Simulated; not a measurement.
Put SiW₂ in P-62m (No. 189): Si on 2c and 1b; W on 3f and 3g. This trial cell of SiW₂ was written down by chemical analogy.

Theory: DFT PBE, scalar-relativistic, plane waves, PAW. Cutoff 420 eV, Γ-centred mesh, Gaussian smearing, no spin polarisation.

The zero of energy is the elements' standard structures at the same level; no fitted shifts are applied.

Task: Which cell and coordinates does it relax to?

Result:

Space group P-62m (No. 189). a = 6.993 Å, b = 6.993 Å, c = 3.153 Å, α = 90.00°, β = 90.00°, γ = 120.00°
| atom | site | symmetry | x | y | z |
| --- | --- | --- | --- | --- | --- |
| Si | 2c | -6.. | 0.6667 | 0.3333 | 0.0000 |
| Si | 1b | -62m | 0.0000 | 0.0000 | 0.5000 |
| W | 3f | m2m | 0.0000 | 0.7295 | 0.0000 |
| W | 3g | m2m | 0.0000 | 0.3916 | 0.5000 |

It has the Fe2P type. Si on a site of symmetry -6 is surrounded by 9 W at 2.58–2.67 Å and 2 Si at 3.15 Å; Si on a site of symmetry -62m is surrounded by 6 W at 2.46 Å, 3 W at 2.74 Å and 2 Si at 3.15 Å; W on its first site has 4 Si at 2.46–2.58 Å, 6 W at 2.84–2.90 Å and 4 W at 3.15–3.28 Å; W on its second site is surrounded by 5 Si at 2.67–2.74 Å, 6 W at 2.84–2.90 Å and 2 W at 3.15 Å. Another local minimum with the same sites may exist.

Task: Where does its energy lie, and is it a metal?

Result: The formation energy is −0.04 eV/atom. The gap on the 6×6×10 mesh of the 9-atom cell is 0 eV (a metal).

The last run used Gaussian smearing of 0.10 eV. The k mesh leaves some 4 meV/atom of noise in the energy of each metallic cell. These runs have no spin–orbit coupling, which can matter for W. Symmetry constrained the relaxation, so the result can be a saddle point. Another cell of the same search, in P4/nmm, lies 124 meV/atom lower, so this cell isn't the stable form at this level.

Timing: 3 of the runs behind this (PBE cell relaxation; inputs of 6 to 9 atoms) took 53 s to 3.2 min of wall time each, on one thread of Arm Neoverse V1. Launch command: `dft run input.yaml --threads 1 --pin off --max-ram 2560MiB --backend cpu --events-out ev --progress --plain --runs-dir out`. The hosts were shared with other jobs. The program was a development build.
